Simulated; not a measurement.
The elements of this relaxed trial crystal are hidden behind letters.

```
lattice vectors (Å)
   4.4933    0.0000    0.0000
   0.0000    4.4933    0.0000
   0.0000    0.0000    3.9969
fractional positions
X 0.5000 0.5000 0.0000
Z 0.0000 0.0000 0.0000
Q 0.5000 0.5000 0.5000
```

Theory: DFT PBE, scalar-relativistic, plane waves, PAW. Settings of the last relaxation (3-atom cell): 420 eV, 10×10×12 k points, Gaussian smearing of 0.10 eV, no spin polarisation.

| Property | Result |
| --- | --- |
| Space group | P4/mmm (No. 123) |
| Conventional cell | a = 4.493 Å, c = 3.997 Å |
| Volume per atom | 26.90 Å³ |
| Density | 6.99 g/cm³ |
| Energy over the elements | −0.07 eV/atom |
| Gap on the 10×10×12 mesh of the 3-atom cell | 0 eV (a metal) |

Energies are uncorrected and count from the elements' standard states at the same level.

Task: X is a p-block element of period 5, Z is a p-block element of period 6 and Q is a p-block element of period 2. Which elements are they?

Result: X = In, Z = Bi, Q = O, so the formula is InBiO. Density times volume gives a mean mass of 6.99 × 26.90/1.6605 = 113.2 u per atom, and this set has 113.3 u. Around In lie 2 O at 2.00 Å and 4 Bi at 3.18 Å; around Bi lie 4 In at 3.18 Å; O is surrounded by 2 In at 2.00 Å. Other sets within the hints have nearly the same mass, so mass alone doesn't settle it; this one was computed.

Spin–orbit coupling, which can matter for Bi, is left out. Symmetry constrained the relaxation, so the result can be a saddle point. Another cell of InBiO relaxed alike, in P4/nmm, lies 0.67 eV/atom lower, so this cell isn't the stable form at this level.

Wall times, where recorded: PBE single point (3 atoms), 4.7 s; PBE cell relaxation (3 runs, 3 to 6 atoms), 53 to 75 s each. They ran on one thread of Arm Neoverse V1. Launch command: `dft run input.yaml --threads 1 --pin off --max-ram 2560MiB --backend cpu --events-out ev --progress --plain --runs-dir out`. Each time covers all that its run computed. The hosts were shared, and the program was a development build.
